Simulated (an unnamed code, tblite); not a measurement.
# LaAs with GFN1-xTB from a Python script

These are simulated results from tblite 0.8.0, not measurements. The cell was built from a prototype and was relaxed with r2SCAN in plane waves (unnamed code). Not every such cell is a known phase. All runs are without spin polarisation.

Space group Fm-3m (No. 225), cubic; conventional cell a = 6.204 Å, 29.85 Å³ an atom. La has 6 As at 3.10 Å; As has 6 La at 3.10 Å.

tblite solves periodic systems at the zone centre alone, so the script builds a cluster of 2×2×2 conventional cells (64 atoms), which folds in a coarse mesh of k points.

The script, run.py:

```python
import json
from ase import Atoms
from ase.build import make_supercell
from ase.units import Bohr, GPa, Hartree
from tblite.interface import Calculator

atoms = Atoms(['La', 'As'],
              cell=[[0.0, 3.10202901, 3.10202901], [3.10202901, 0.0, 3.10202901], [3.10202901, 3.10202901, 0.0]],
              scaled_positions=[[0.0, 0.0, 0.0], [0.5, 0.5, 0.5]],
              pbc=True)
cluster = make_supercell(atoms, [[-2, 2, 2], [2, -2, 2], [2, 2, -2]])
calc = Calculator('GFN1-xTB', cluster.numbers, cluster.positions / Bohr, lattice=cluster.cell[:] / Bohr, periodic=cluster.pbc)
calc.set('temperature', 0.02 / Hartree)
calc.set('max-iter', 150)
res = calc.singlepoint()
levels = res.get('orbital-energies') * Hartree
nv = round(res.get('orbital-occupations').sum() / 2)
cells = len(cluster) // len(atoms)
out = {'energy_per_cell': res.get('energy') * Hartree / cells, 'homo': levels[nv - 1], 'lumo': levels[nv],
       'stress': (-res.get('virial') * Hartree / cluster.get_volume() / GPa).tolist(), 'charges': res.get('charges')[:len(atoms)].tolist(), 'electrons': 2 * nv / cells}
json.dump(out, open('results.json', 'w'))
for key, value in out.items():
    print(key, value)
```

Command: `python run.py`.

The log:

```
------------------------------------------------------------
  cycle        total energy    energy error   density error
------------------------------------------------------------
      1     -73.76520385990  -7.3170715E+01   1.2533253E+00
      2      189.6383717713   2.6340358E+02   2.8414132E+00
      3     -94.19184344736  -2.8383022E+02   8.0523123E-01
      4     -86.10878020474   8.0830632E+00   7.0869447E-01
      5     -97.57488601117  -1.1466106E+01   4.6196613E-01
      6     -99.99762290103  -2.4227369E+00   4.5530735E-01
      7     -99.87043311280   1.2718979E-01   3.4633029E-01
      8     -100.4216596300  -5.5122652E-01   3.2035978E-01
      9     -100.6086931339  -1.8703350E-01   3.0540251E-01
     10     -100.6802636867  -7.1570553E-02   2.9975863E-01
     11     -99.75612462662   9.2413906E-01   3.2537696E-01
     12     -99.49334357548   2.6278105E-01   3.3426677E-01
     13     -98.13542385736   1.3579197E+00   3.8411043E-01
     14     -98.19364103557  -5.8217178E-02   3.9048848E-01
     15     -98.21573623246  -2.2095197E-02   3.8139473E-01
     16     -98.23464935217  -1.8913120E-02   3.8394668E-01
     17     -98.41910405478  -1.8445470E-01   3.8238769E-01
     18     -98.87715029880  -4.5804624E-01   4.0010719E-01
     19     -99.72376865847  -8.4661836E-01   4.3607177E-01
     20     -100.0359966409  -3.1222798E-01   4.4718397E-01
     21     -100.1824299140  -1.4643327E-01   4.5020842E-01
     22     -100.0383363412   1.4409357E-01   4.4771298E-01
     23     -99.74844840564   2.8988794E-01   4.2636187E-01
     24     -99.67688996051   7.1558445E-02   4.1897489E-01
     25     -99.68628212771  -9.3921672E-03   4.1645589E-01
     26     -99.92918816992  -2.4290604E-01   4.1874905E-01
     27     -100.1990307814  -2.6984261E-01   4.0922185E-01
     28     -100.3695761966  -1.7054542E-01   3.9062810E-01
     29     -100.5969614005  -2.2738520E-01   3.7571567E-01
     30     -100.6643231286  -6.7361728E-02   3.6940621E-01
     31     -100.8203159062  -1.5599278E-01   3.4016600E-01
     32     -101.0771127241  -2.5679682E-01   3.0959105E-01
     33     -101.3344117242  -2.5729900E-01   2.8303290E-01
     34     -101.5870638901  -2.5265217E-01   2.5732568E-01
     35     -101.7012149140  -1.1415102E-01   2.4682502E-01
     36     -102.3439407198  -6.4272581E-01   1.8659018E-01
     37     -102.7146995162  -3.7075880E-01   1.4147044E-01
     38     -102.8723123056  -1.5761279E-01   1.2113189E-01
     39     -102.9013213912  -2.9009086E-02   1.1543278E-01
     40     -102.9439325930  -4.2611202E-02   1.0579257E-01
     41     -103.0216519143  -7.7719321E-02   8.7445072E-02
     42     -103.0465702596  -2.4918345E-02   8.2354639E-02
     43     -103.0832856081  -3.6715348E-02   7.5268427E-02
     44     -103.1363945237  -5.3108916E-02   6.4116007E-02
     45     -103.2502549816  -1.1386046E-01   2.7097584E-02
     46     -103.2662562247  -1.6001243E-02   1.5938385E-02
     47     -103.2661078332   1.4839155E-04   1.5258608E-02
     48     -103.2634226059   2.6852273E-03   1.6411992E-02
     49     -103.2492541600   1.4168446E-02   2.4868594E-02
     50     -103.2498882158  -6.3405579E-04   2.4434531E-02
     51     -103.2550237706  -5.1355548E-03   2.1361598E-02
     52     -103.2667157684  -1.1691998E-02   1.1341188E-02
     53     -103.2675431205  -8.2735206E-04   9.5620184E-03
     54     -103.2671901496   3.5297094E-04   9.9180310E-03
     55     -103.2688896402  -1.6994907E-03   7.0957155E-03
     56     -103.2697216945  -8.3205427E-04   5.1093081E-03
     57     -103.2696879752   3.3719260E-05   5.1198995E-03
     58     -103.2698942751  -2.0629990E-04   4.2958291E-03
     59     -103.2702710684  -3.7679324E-04   2.2421077E-03
     60     -103.2703160542  -4.4985828E-05   1.8271254E-03
     61     -103.2703169217  -8.6746357E-07   1.7339179E-03
     62     -103.2703302557  -1.3334008E-05   1.5209392E-03
     63     -103.2703427806  -1.2524887E-05   1.3371239E-03
     64     -103.2703436553  -8.7475807E-07   1.1900336E-03
     65     -103.2703535484  -9.8930927E-06   9.1959575E-04
     66     -103.2703589167  -5.3682858E-06   8.0717068E-04
     67     -103.2703599790  -1.0623351E-06   7.3402057E-04
     68     -103.2703617184  -1.7394123E-06   6.1875831E-04
     69     -103.2703624040  -6.8557488E-07   5.7630029E-04
     70     -103.2703634856  -1.0815567E-06   4.3373656E-04
     71     -103.2703644399  -9.5435158E-07   3.6592725E-04
     72     -103.2703646780  -2.3808681E-07   3.3679353E-04
     73     -103.2703656256  -9.4754135E-07   1.9266036E-04
     74     -103.2703658367  -2.1110102E-07   1.4314089E-04
     75     -103.2703659121  -7.5394510E-08   1.2737652E-04
     76     -103.2703661377  -2.2564993E-07   5.5654405E-05
     77     -103.2703661535  -1.5765423E-08   4.7465952E-05
     78     -103.2703661832  -2.9715181E-08   2.4994164E-05
     79     -103.2703661856  -2.4524667E-09   2.1863016E-05
     80     -103.2703661908  -5.1341260E-09   1.2624509E-05
------------------------------------------------------------

energy_per_cell -87.81655622796482
homo -6.582756030012483
lumo -6.582755836433315
stress [[-3.575218175966077, -5.357234283332064e-10, -3.16106778981168e-11], [-5.357234304961948e-10, -3.5752181767904094, -7.896586150736996e-10], [-3.161063889449472e-11, -7.896585914527478e-10, -3.5752181760898263]]
charges [0.13774447226649733, -0.13773725047656532]
electrons 8.0
```

The cycle table is in hartree for the whole cluster, and the lines after it are in eV (the energy for one cell). The printed stress is in GPa and positive in compression, and the pressure is its mean diagonal.

GFN1-xTB gives no gap at the points read. On the same cell, plane-wave PBE (unnamed code, 8×8×8 k points and the special points) gives no gap (an overlap of 0.17 eV at the points read) and r2SCAN a gap of 0.08 eV; on shared hosts these took about 2.4 and 6.6 core-seconds on the 2-atom cell. Spin-orbit coupling, left out in all these runs, can cut or reorder the gap by tenths of an eV, up to about 1 eV with Pb or Bi.

The same script was run on cells scaled at fixed shape and fractional coordinates:

```csv
volume (Å³/atom),energy (meV/atom),"pressure (GPa, positive in compression)",gap (eV)
26.27,-110.0,-5.45,0.01
28.06,-50.6,-5.22,0.00
29.85,0.0,-3.58,0.00
31.64,42.6,-4.02,0.00
33.43,89.7,-4.41,0.00
```

The minimum lies beyond the smallest of these volumes.

xTB was fitted mostly to molecules, and a small cluster samples few k points, so gaps, pressures and kinks along a curve can be far from a solid's.

The runs are scalar-relativistic, without spin-orbit coupling.
